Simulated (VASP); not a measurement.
# TiSe (Pm-3m) in VASP: single point with PBE

Aim: the single point of TiSe with PBE.

Program: VASP 6.6.1. These are calculated values, not measurements. Logs are shortened: lines on timing, memory, paths and dates and some standing lists are left out, and cuts for length are marked.

## (1) The crystal as given

Symmetry: Pm-3m, No. 221, cubic system. The conventional cell has a = 3.403 Å, b = 3.403 Å, c = 3.403 Å, α = 90.00°, β = 90.00°, γ = 90.00°. Around Ti (site symmetry m-3m) lie 8 Se at 2.95 Å. Se (site symmetry m-3m) has 8 Ti at 2.95 Å as nearest neighbours.

The cell comes from a database or a generator and needn't be the stable form of this composition.

## (2) Single point, PBE, collinear spin, ferromagnetic start

INCAR

```
  PREC = Accurate
  ENCUT = 520
  EDIFF = 1E-6
  ISMEAR = 0
  SIGMA = 0.05
  LREAL = F
  LASPH = T
  NELM = 100
  ALGO = Fast
  ISIF = 2
  LWAVE = F
  LCHARG = F
  ISPIN = 2
  MAGMOM = 1 0
  LORBIT = 11
  NUPDOWN = 2
  LMAXMIX = 4
  GGA = PE
  NBANDS = 20
```

KPOINTS

```
Automatic mesh
0
Gamma
  6 6 6
```

POSCAR

```
TiSe
1.0
    3.4034008100      0.0000000000      0.0000000000
    0.0000000000      3.4034008100      0.0000000000
    0.0000000000      0.0000000000      3.4034008100
Ti Se
1 1
Direct
    0.0000000000      0.0000000000      0.0000000000
    0.5000000000      0.5000000000      0.5000000000
```

Potentials or basis: VASP PAW PBE potentials, release 64 (Ti_sv, Se).

Run with:

```
> cat potpaw_PBE.64/Ti_sv/POTCAR potpaw_PBE.64/Se/POTCAR > POTCAR
> mpirun -np 1 vasp_std > vasp.out
```

OUTCAR:

```text
PREC = Accurate
   ENCUT = 520
   EDIFF = 1E-6
   ISMEAR = 0
   LREAL = F
   LASPH = T
   NELM = 100
   ISIF = 2
   ISPIN = 2
   LORBIT = 11
   NUPDOWN = 2
   GGA = PE

 ion  position               nearest neighbor table
   1  0.000  0.000  0.000-
   2  0.500  0.500  0.500-

  LATTYP: Found a simple cubic cell.
 ALAT       =     3.4034008100

  Lattice vectors:

 A1 = (   3.4034008100,   0.0000000000,   0.0000000000)
 A2 = (   0.0000000000,   3.4034008100,   0.0000000000)
 A3 = (   0.0000000000,   0.0000000000,   3.4034008100)

Analysis of symmetry for initial positions (statically):
=====================================================================
 Subroutine PRICEL returns:
 Original cell was already a primitive cell.

 Routine SETGRP: Setting up the symmetry group for a
 simple cubic supercell.

 Subroutine GETGRP returns: Found 48 space group operations
 (whereof 48 operations were pure point group operations)
 out of a pool of 48 trial point group operations.

The static configuration has the point symmetry O_h .

Analysis of symmetry for dynamics (positions and initial velocities):
=====================================================================
 Subroutine PRICEL returns:
 Original cell was already a primitive cell.

 Routine SETGRP: Setting up the symmetry group for a
 simple cubic supercell.

 Subroutine GETGRP returns: Found 48 space group operations
 (whereof 48 operations were pure point group operations)
 out of a pool of 48 trial point group operations.

The dynamic configuration has the point symmetry O_h .

Analysis of structural, dynamic, and magnetic symmetry:
=====================================================================
 Subroutine PRICEL returns:
 Original cell was already a primitive cell.

 Routine SETGRP: Setting up the symmetry group for a
 simple cubic supercell.

 Subroutine GETGRP returns: Found 48 space group operations
 (whereof 48 operations were pure point group operations)
 out of a pool of 48 trial point group operations.

The overall configuration has the point symmetry O_h .

 Subroutine INISYM returns: Found 48 space group operations
 (whereof 48 operations are pure point group operations),
 and found     1 'primitive' translations

[... 110 lines left out ...]
  volume/ion in A,a.u.               =      19.71       133.02
  Fermi-wavevector in a.u.,A,eV,Ry     =   1.260625  2.382236 21.622042  1.589175
  Thomas-Fermi vector in A             =   2.394125
   LORBIT       =     11    0 simple, 1 ext, 2 COOP (PROOUT), +10 PAW based schemes
   GGA     = PE    functional components
   LHFCALC =     F    Hartree Fock is set to
   AEXX    =    0.0000 exact exchange contribution
   IVDW    =     0    specifies the selected vdW correction
   LEPSILON=     F    determine dielectric tensor
   LRPA    =     F    only Hartree local field effects (RPA)
 spin polarized calculation
 RMM-DIIS sequential band-by-band and
 Gauss-broadening in eV      SIGMA  =   0.05
  energy-cutoff  :      520.00
  volume of cell :       39.42
 maximum number of plane-waves:      1080
 NGX is ok and might be reduce to    28
   NGX = 13   NGY = 13   NGZ = 13

 number of electron      18.0000008 magnetization       2.0000033

 Free energy of the ion-electron system (eV)
  ---------------------------------------------------
  ext. energy  EPLUGINS =         0.00000000
  ---------------------------------------------------
  free energy    TOTEN  =       -12.45938102 eV

  energy without entropy =      -12.45738676  energy(sigma->0) =      -12.45838389

 E-fermi :   6.7075     XC(G=0): -10.6700

 val. band max:        7.3741770557   @ k =   0.5000   0.5000   0.0000
 cond. band min:       6.7769423352   @ k =   0.5000   0.5000   0.0000
 fundamental gap:     -0.5972347204
 Fermi energy:         7.3998466069

 spin component 1

 k-point     1 :       0.0000    0.0000    0.0000
  band No.  band energies     occupation
      1     -50.7986      1.00000
      2     -27.0458      1.00000
      3     -27.0458      1.00000
      4     -27.0458      1.00000
      5      -7.6006      1.00000
      6       5.3163      1.00000
[... 436 lines left out ...]
      6       1.8424      1.00000
[... 12 lines left out ...]
     19      25.4996      0.00000
     20      25.5051      0.00000
 Fermi energy:         6.7075237694

 spin component 2

 k-point     1 :       0.0000    0.0000    0.0000
  band No.  band energies     occupation
      1     -49.3116      1.00000
      2     -25.5525      1.00000
      3     -25.5525      1.00000
      4     -25.5525      1.00000
      5      -7.5689      1.00000
      6       5.5328      1.00000
[... 449 lines left out ...]
     19      25.8437      0.00000
     20      26.4806      0.00000

------------------------ aborting loop because EDIFF is reached ----------------------------------------

  FORCE on cell =-STRESS in cart. coord.  units (eV):
  Direction    XX          YY          ZZ          XY          YZ          ZX
  --------------------------------------------------------------------------------------
  -------------------------------------------------------------------------------------
  Total       -2.0674192     -2.0674192     -2.0674192      0.0000000      0.0000000      0.0000000
  in kB      -84.0233192    -84.0233192    -84.0233192      0.0000000      0.0000000      0.0000000
  external PRESSURE =     -84.0233192 kB  Pullay stress =       0.0000000 kB

 VOLUME and BASIS-vectors are now :
 -----------------------------------------------------------------------------
  energy-cutoff  :      520.00
  volume of cell :       39.42
      direct lattice vectors                 reciprocal lattice vectors
     3.403400810  0.000000000  0.000000000     0.293823753  0.000000000  0.000000000
     0.000000000  3.403400810  0.000000000     0.000000000  0.293823753  0.000000000
     0.000000000  0.000000000  3.403400810     0.000000000  0.000000000  0.293823753

 POSITION                                       TOTAL-FORCE (eV/Angst)
 -----------------------------------------------------------------------------------
      0.00000      0.00000      0.00000         0.000000      0.000000      0.000000
      1.70170      1.70170      1.70170         0.000000      0.000000      0.000000
 -----------------------------------------------------------------------------------
    total drift:                               -0.000000      0.000000     -0.000000

  FREE ENERGIE OF THE ION-ELECTRON SYSTEM (eV)
  ---------------------------------------------------
  free  energy   TOTEN  =       -12.4593810201 eV

  energy  without entropy=      -12.4573867573  energy(sigma->0) =      -12.45838389

 total charge

# of ion       s       p       d       tot
------------------------------------------
    1        2.115   6.037   1.934  10.086
    2        1.456   2.325   0.045   3.826
--------------------------------------------------
tot          3.571   8.363   1.978  13.912

 magnetization (x)

# of ion       s       p       d       tot
------------------------------------------
    1        0.031   0.029   1.487   1.547
    2       -0.002  -0.122   0.027  -0.097
--------------------------------------------------
tot          0.029  -0.093   1.515   1.450
```

stdout:

```text
POSCAR found type information on POSCAR TiSe
 POSCAR found :  2 types and       2 ions
 scaLAPACK will be used
 LDA part: xc-table for (Slater+PW92), standard interpolation
 POSCAR, INCAR and KPOINTS ok, starting setup
 FFT: planning ... GRIDC
 FFT: planning ... GRID_SOFT
 FFT: planning ... GRID
 WAVECAR not read
 entering main loop
WARNING in EDDRMM: call to ZHEGV failed, returncode =   6  3     13
```

Wall time 26 s (1 thread of AMD EPYC 9R45 (Zen 5), shared host); peak memory 0.15 GiB.

What came out:

| Property | Result |
| --- | --- |
| Free energy | -12.4594 eV |
| Pressure | -8.4 GPa |
| Net moment | 2.00 μB per cell |
| Site moments | Ti +1.55; Se -0.10 μB |
| Valence electrons inside the program's atomic spheres | Ti 10.09; Se 3.83 |

Caveat: the total moment is fixed, so each spin has its own Fermi level.
